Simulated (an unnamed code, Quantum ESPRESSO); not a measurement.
# F-SiC-H chair, 1 layer in an electric field, part 2 of 6

Wanted: polarisability and gap of F-SiC-H chair, 1 layer against a perpendicular field.

Quantum ESPRESSO 7.5; plane-wave DFT, PBE, GBRV ultrasoft pseudopotentials; geometry and cross-check by the unnamed code with PAW datasets.

So far: The structure; Relaxation with the unnamed code.

## 3. Self-consistent run: no field

The zero-field run is the reference. tefield and dipfield are on already, so that all runs share k-points and boundary.

Level of this step: plane-wave DFT, PBE, GBRV ultrasoft pseudopotentials (Quantum ESPRESSO 7.5).

File f0.in:

```
&control
  prefix = 'f0'
  outdir = './out'
  pseudo_dir = './pseudo'
  calculation = 'scf'
  tprnfor = .true.
  tefield = .true.
  dipfield = .true.
/
&system
  ibrav = 0
  nat = 4
  ntyp = 4
  ecutwfc = 40
  ecutrho = 200
  occupations = 'smearing'
  smearing = 'fd'
  degauss = 0.004
  edir = 3
  emaxpos = 0.97
  eopreg = 0.04
  eamp = 0.0
/
&electrons
  conv_thr = 1e-09
  mixing_beta = 0.4
  electron_maxstep = 120
  mixing_mode = 'plain'
/
ATOMIC_SPECIES
  H   1.0080  h_pbe_v1.4.uspp.F.UPF
  C   12.0110  c_pbe_v1.2.uspp.F.UPF
  Si  28.0850  si_pbe_v1.uspp.F.UPF
  F   18.9984  f_pbe_v1.4.uspp.F.UPF
CELL_PARAMETERS angstrom
  3.12944299525830 0.00000000000000 0.00000000000000
  -1.56472149762915 2.71017713358895 -0.00000000000000
  0.00000000000000 -0.00000000000000 20.37333333330000
ATOMIC_POSITIONS crystal
  H   0.666666666667 0.333333333333 0.418417354066
  C   0.666666666667 0.333333333333 0.472768145245
  Si  0.333333333333 0.666666666667 0.500224613243
  F   0.333333333333 0.666666666667 0.578648787947
K_POINTS automatic
  12 12 1 0 0 0
```

Run with:

```console
$ OMP_NUM_THREADS=1 mpirun -n 2 pw.x -nk 2 -in f0.in > f0.out
```

Output:

```text
Program PWSCF v.7.5 starts
[citation notice left out]

     Parallel version (MPI & OpenMP), running on       2 processor cores
     Number of MPI processes:                 2
     Threads/MPI process:                     1

     MPI processes distributed on     1 nodes
[...]
Current dimensions of program PWSCF are:
     Max number of different atomic species (ntypx) = 10
     Max number of k-points (npk) =  40000
     Max angular momentum in pseudopotentials (lmaxx) =  4
     Presently no symmetry can be used with electric field

     K-points division:     npool     =       2
     Subspace diagonalization in iterative solution of the eigenvalue problem:
     a serial algorithm will be used

     G-vector sticks info
     --------------------
     sticks:   dense  smooth     PW     G-vecs:    dense   smooth      PW
     Sum         475     379    127                55571    39785    7849

     Using Slab Decomposition

     bravais-lattice index     =            0
     lattice parameter (alat)  =       5.9138  a.u.
     unit-cell volume          =    1166.0668 (a.u.)^3
     number of atoms/cell      =            4
     number of atomic types    =            4
     number of electrons       =        16.00
     number of Kohn-Sham states=           12
     kinetic-energy cutoff     =      40.0000  Ry
     charge density cutoff     =     200.0000  Ry
     scf convergence threshold =      1.0E-09
     mixing beta               =       0.4000
     number of iterations used =            8  plain     mixing
     Exchange-correlation=  SLA  PW   PBX  PBC
                           (   1   4   3   4   0   0   0)

     celldm(1)=   5.913790  celldm(2)=   0.000000  celldm(3)=   0.000000
     celldm(4)=   0.000000  celldm(5)=   0.000000  celldm(6)=   0.000000

     crystal axes: (cart. coord. in units of alat)
               a(1) = (   1.000000   0.000000   0.000000 )
               a(2) = (  -0.500000   0.866025  -0.000000 )
               a(3) = (   0.000000  -0.000000   6.510211 )

     reciprocal axes: (cart. coord. in units 2 pi/alat)
               b(1) = (  1.000000  0.577350  0.000000 )
               b(2) = ( -0.000000  1.154701  0.000000 )
               b(3) = ( -0.000000  0.000000  0.153605 )

     PseudoPot. # 1 for H  read from file:
     ./pseudo/h_pbe_v1.4.uspp.F.UPF
     Pseudo is Ultrasoft, Zval =  1.0
     Generated by new atomic code, or converted to UPF format
     Using radial grid of  615 points,  2 beta functions with:
                l(1) =   0
                l(2) =   0
     Q(r) pseudized with  8 coefficients,  rinner =    0.700

     PseudoPot. # 2 for C  read from file:
     ./pseudo/c_pbe_v1.2.uspp.F.UPF
     Pseudo is Ultrasoft + core correction, Zval =  4.0
     Generated by new atomic code, or converted to UPF format
     Using radial grid of  721 points,  4 beta functions with:
                l(1) =   0
                l(2) =   0
                l(3) =   1
                l(4) =   1
     Q(r) pseudized with  8 coefficients,  rinner =    1.100   1.100   1.100

     PseudoPot. # 3 for Si read from file:
     ./pseudo/si_pbe_v1.uspp.F.UPF
     Pseudo is Ultrasoft + core correction, Zval =  4.0
     Generated by new atomic code, or converted to UPF format
     Using radial grid of  899 points,  6 beta functions with:
                l(1) =   0
                l(2) =   0
                l(3) =   1
                l(4) =   1
                l(5) =   2
                l(6) =   2
     Q(r) pseudized with  8 coefficients,  rinner =    0.900   0.900   0.900
                                                       0.900   0.900

     PseudoPot. # 4 for F  read from file:
     ./pseudo/f_pbe_v1.4.uspp.F.UPF
     Pseudo is Ultrasoft, Zval =  7.0
     Generated by new atomic code, or converted to UPF format
     Using radial grid of  799 points,  4 beta functions with:
                l(1) =   0
                l(2) =   0
                l(3) =   1
                l(4) =   1
     Q(r) pseudized with  8 coefficients,  rinner =    0.950   0.950   0.950

     atomic species   valence    mass     pseudopotential
     H                 1.00     1.00800     H ( 1.00)
     C                 4.00    12.01100     C ( 1.00)
     Si                4.00    28.08500     Si( 1.00)
     F                 7.00    18.99840     F ( 1.00)

     No symmetry found

   Cartesian axes

     site n.     atom                  positions (alat units)
         1        H      tau(   1) = (   0.5000000   0.2886751   2.7239851  )
         2        C      tau(   2) = (   0.5000000   0.2886751   3.0778202  )
         3        Si     tau(   3) = (  -0.0000000   0.5773503   3.2565676  )
         4        F      tau(   4) = (  -0.0000000   0.5773503   3.7671255  )

     number of k points=    74  Fermi-Dirac smearing, width (Ry)=  0.0040
                       cart. coord. in units 2pi/alat
        k(    1) = (   0.0000000   0.0000000   0.0000000), wk =   0.0138889
        k(    2) = (   0.0000000   0.0962250   0.0000000), wk =   0.0277778
        k(    3) = (   0.0000000   0.1924501   0.0000000), wk =   0.0277778
        k(    4) = (   0.0000000   0.2886751   0.0000000), wk =   0.0277778
        k(    5) = (   0.0000000   0.3849002   0.0000000), wk =   0.0277778
        k(    6) = (   0.0000000   0.4811252   0.0000000), wk =   0.0277778
        k(    7) = (   0.0000000  -0.5773503   0.0000000), wk =   0.0138889
        k(    8) = (   0.0833333   0.0481125   0.0000000), wk =   0.0277778
        k(    9) = (   0.0833333   0.1443376   0.0000000), wk =   0.0277778
        k(   10) = (   0.0833333   0.2405626   0.0000000), wk =   0.0277778
[...]
k(   74) = (  -0.5000000  -0.8660254   0.0000000), wk =   0.0138889

     Dense  grid:    55571 G-vectors     FFT dimensions: (  27,  27, 180)

     Smooth grid:    39785 G-vectors     FFT dimensions: (  24,  24, 160)

     Initial potential from superposition of free atoms

     starting charge      15.9993, renormalised to      16.0000

     negative rho (up, down):  5.593E-04 0.000E+00

     Adding external electric field

     Computed dipole along edir(3) :
        Dipole               -0.0007 Ry au,         -0.0018 Debye
        Dipole field         -0.0000 Ry au,

        Potential amp.        0.0005 Ry
        Total length         36.9600 bohr

     Starting wfcs are   13 randomized atomic wfcs

     Self-consistent Calculation

     iteration #  1     ecut=    40.00 Ry     beta= 0.40
     Davidson diagonalization with overlap
     ethr =  1.00E-02,  avg # of iterations =  3.8

     negative rho (up, down):  4.399E-04 0.000E+00

     Adding external electric field

     Computed dipole along edir(3) :
        Dipole               -0.3570 Ry au,         -0.9075 Debye
        Dipole field         -0.0038 Ry au,

        Potential amp.        0.2844 Ry
        Total length         36.9600 bohr

     total energy              =     -70.91396327 Ry
     estimated scf accuracy    <       0.68031803 Ry

     iteration #  2     ecut=    40.00 Ry     beta= 0.40
[...]
negative rho (up, down):  4.671E-04 0.000E+00

[...]
Dipole               -0.2924 Ry au,         -0.7431 Debye
[...]
total energy              =     -71.02482281 Ry
     estimated scf accuracy    <       0.03878001 Ry

     iteration #  3     ecut=    40.00 Ry     beta= 0.40
[...]
negative rho (up, down):  5.097E-04 0.000E+00

[...]
Dipole               -0.3813 Ry au,         -0.9692 Debye
[...]
total energy              =     -71.02798861 Ry
     estimated scf accuracy    <       0.01195585 Ry

     iteration #  4     ecut=    40.00 Ry     beta= 0.40
[...]
negative rho (up, down):  5.633E-04 0.000E+00

[...]
Dipole               -0.3851 Ry au,         -0.9787 Debye
[...]
total energy              =     -71.02850706 Ry
     estimated scf accuracy    <       0.00356823 Ry

     iteration #  5     ecut=    40.00 Ry     beta= 0.40
[...]
negative rho (up, down):  5.753E-04 0.000E+00

[...]
Dipole               -0.3860 Ry au,         -0.9811 Debye
[...]
total energy              =     -71.02881278 Ry
     estimated scf accuracy    <       0.00012411 Ry

     iteration #  6     ecut=    40.00 Ry     beta= 0.40
[...]
negative rho (up, down):  5.831E-04 0.000E+00

[...]
Dipole               -0.3855 Ry au,         -0.9799 Debye
[...]
total energy              =     -71.02884938 Ry
     estimated scf accuracy    <       0.00001912 Ry

     iteration #  7     ecut=    40.00 Ry     beta= 0.40
[...]
negative rho (up, down):  5.887E-04 0.000E+00

[...]
Dipole               -0.3851 Ry au,         -0.9789 Debye
[...]
total energy              =     -71.02885293 Ry
     estimated scf accuracy    <       0.00001493 Ry

     iteration #  8     ecut=    40.00 Ry     beta= 0.40
[...]
negative rho (up, down):  5.922E-04 0.000E+00

[...]
Dipole               -0.3852 Ry au,         -0.9791 Debye
[...]
total energy              =     -71.02885383 Ry
     estimated scf accuracy    <       0.00000104 Ry

     iteration #  9     ecut=    40.00 Ry     beta= 0.40
[...]
negative rho (up, down):  5.939E-04 0.000E+00

[...]
Dipole               -0.3851 Ry au,         -0.9788 Debye
[...]
total energy              =     -71.02885430 Ry
     estimated scf accuracy    <       0.00000034 Ry

     iteration # 10     ecut=    40.00 Ry     beta= 0.40
[...]
negative rho (up, down):  5.951E-04 0.000E+00

[...]
Dipole               -0.3851 Ry au,         -0.9789 Debye
[...]
total energy              =     -71.02885431 Ry
     estimated scf accuracy    <       0.00000005 Ry

     iteration # 11     ecut=    40.00 Ry     beta= 0.40
[...]
negative rho (up, down):  5.969E-04 0.000E+00

[...]
Dipole               -0.3851 Ry au,         -0.9789 Debye
[...]
End of self-consistent calculation

          k = 0.0000 0.0000 0.0000 (  4907 PWs)   bands (ev):

   -27.1130 -17.2424 -10.6848  -7.9705  -7.0561  -7.0561  -4.0243  -4.0243
    -0.5261   0.5981   1.3298   2.1256

          k = 0.0000 0.0962 0.0000 (  4925 PWs)   bands (ev):

   -27.1008 -17.1442 -10.6405  -8.0139  -7.1021  -7.0844  -4.5423  -4.1472
    -0.3900   0.7381   1.6269   2.3001

          k = 0.0000 0.1925 0.0000 (  4930 PWs)   bands (ev):

   -27.0674 -16.8551 -10.5245  -8.1732  -7.2266  -7.1627  -5.6371  -4.4473
     0.0074   1.1530   1.8588   2.7103

          k = 0.0000 0.2887 0.0000 (  4974 PWs)   bands (ev):

   -27.0213 -16.3947 -10.4026  -8.5252  -7.5099  -7.2723  -6.5529  -4.7931
     0.6345   1.4672   1.8700   3.2637

          k = 0.0000 0.3849 0.0000 (  4966 PWs)   bands (ev):

   -26.9749 -15.8132 -10.4674  -9.0541  -7.9555  -7.3847  -6.8334  -5.0850
     0.8841   1.5341   2.7893   3.1963

          k = 0.0000 0.4811 0.0000 (  4978 PWs)   bands (ev):

   -26.9406 -15.2391 -10.9295  -9.3068  -8.2217  -7.4688  -6.8666  -5.2724
     0.5239   2.2096   3.1105   4.0406

[...]
the Fermi energy is    -2.3683 ev

!    total energy              =     -71.02885432 Ry
     estimated scf accuracy    <          5.4E-10 Ry
     smearing contrib. (-TS)   =      -0.00000000 Ry
     internal energy E=F+TS    =     -71.02885432 Ry

     The total energy is F=E-TS. E is the sum of the following terms:
     one-electron contribution =    -466.40286897 Ry
     hartree contribution      =     237.11271472 Ry
     xc contribution           =     -18.14875287 Ry
     ewald contribution        =     176.40845449 Ry
     electric field correction =       0.00159831 Ry

     convergence has been achieved in  11 iterations

     negative rho (up, down):  5.969E-04 0.000E+00

     Forces acting on atoms (cartesian axes, Ry/au):

     atom    1 type  1   force =     0.00000002    0.00000002   -0.00442561
     atom    2 type  2   force =    -0.00000009   -0.00000000    0.00412309
     atom    3 type  3   force =     0.00000003    0.00000001   -0.00530323
     atom    4 type  4   force =     0.00000004   -0.00000002    0.00560575

     Total force =     0.009805     Total SCF correction =     0.000041

[...]
=------------------------------------------------------------------------------=
   JOB DONE.
=------------------------------------------------------------------------------=
[key lines of the parts left out:]
Dipole field         -0.0042 Ry au,
```

Numbers from this step:

```
free energy                          : -966.3968 eV
Fermi energy                         : -2.368 eV
dipole along the normal              : -0.2038 e·Å
valence top, on the run's zero       : -4.024 eV
conduction bottom, on the run's zero : -0.5261 eV
gap by band count                    : 3.498 eV
```

The run needed 11 iterations to bring the estimated error under 1e-09 Ry; the largest force on any atom, held or free, is 0.14 eV/Å.

## 4. Electrostatic potential

The vacuum level is read from the electrostatic potential (plot_num = 11), averaged over planes.

File f0.pot.in:

```
&inputpp
  prefix = 'f0'
  outdir = './out'
  filplot = 'f0.pot.dat'
  plot_num = 11
/
```

Run with:

```console
$ OMP_NUM_THREADS=1 mpirun -n 2 pp.x -in f0.pot.in > f0.pot.out
```

This step gave:

| Property | Result |
| --- | --- |
| slope of the potential above | 8.79e-6 eV/Å |
| upper vacuum line continued to the top atoms, over the valence top | 8.707 eV |
| slope of the potential below | -1.73e-5 eV/Å |
| lower vacuum line continued to the bottom atoms, over the valence top | 4.359 eV |
| vacuum level at the upper face over the valence top of the mesh | 8.707 eV |
| vacuum level at the lower face over the valence top of the mesh | 4.359 eV |

The vacuum is flat to 0.1 meV/Å, so its level is well defined. Inside the slab the curve depends on the local part of the pseudopotentials; only the vacuum level has a meaning of its own.

(Continued in part 3 of 6.)

[Logs are printed without paths, hosts, clocks, repeated set-up lines and the standing remarks that a program may print on its own settings, such as how far it seeks lower states.]

[Hosts, paths, dates, database ids (printed as entryN), source tags and the programs' standing remarks are cut or masked in the printed files.]

[Maps of the electrostatic potential energy from the unnamed code leave out the sawtooth potential of an applied field or a dipole correction, so their vacuum need not be flat; planar profiles and work functions include it.]
